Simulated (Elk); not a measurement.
## Turning relativity up and down in Y (bcc type)

```
CELL_PARAMETERS angstrom
-2.01939 2.01939 2.01939
2.01939 -2.01939 2.01939
2.01939 2.01939 -2.01939
ATOMIC_POSITIONS crystal
Y 0.00000 0.00000 0.00000
```

This is a prototype cell at a chosen volume, and whether it is the ground state is a separate question.

Level of theory: DFT with PBE, with spin–orbit coupling, in Elk 11.2.3 (with local patches); a Γ-centred 13×13×13 k mesh, Fermi–Dirac smearing of 0.082 eV, R·Kmax = 7.5, lmax = 8, sphere radii Y 2.60 bohr, no spin polarisation. all-electron APW+lo with Dirac cores.

Elk's basis wasn't converged run by run.

The speed of light is multiplied by the factor in the first column at a fixed cell: 100 is the non-relativistic limit, and factors under 1 make relativity stronger than in nature. Core levels are depths below the Fermi level (valence top where gapped); d and s states are counted within 12 eV under the Fermi level.

```tsv
c/c0	N(EF), interpolated DOS (states/eV/atom)	Y 3s (eV)	Y 3p splitting (eV)	centre of filled d (eV)	filled s in the sphere (e)	sphere electrons − Z, Y
0.8	2.59	372.4	19.36	-0.82	0.20	-2.250
1	2.64	363.5	12.00	-0.80	0.18	-2.238
2	2.68	352.5	2.88	?	0.17	-2.220
100	2.70	349.0	0.00	-0.75	0.17	?
```

(1) Fill in "centre of filled d (eV)" for the row "2".

(2) Fill in "sphere electrons − Z, Y" for the row "100".

Answers

(1) -0.76.

(2) -2.214.

Timing: 4 timed runs behind this took 39 to 40 s of wall time each, on one thread of Arm Neoverse V1. Launch command: `OMP_NUM_THREADS=1 elk`. The hosts were shared with other jobs.
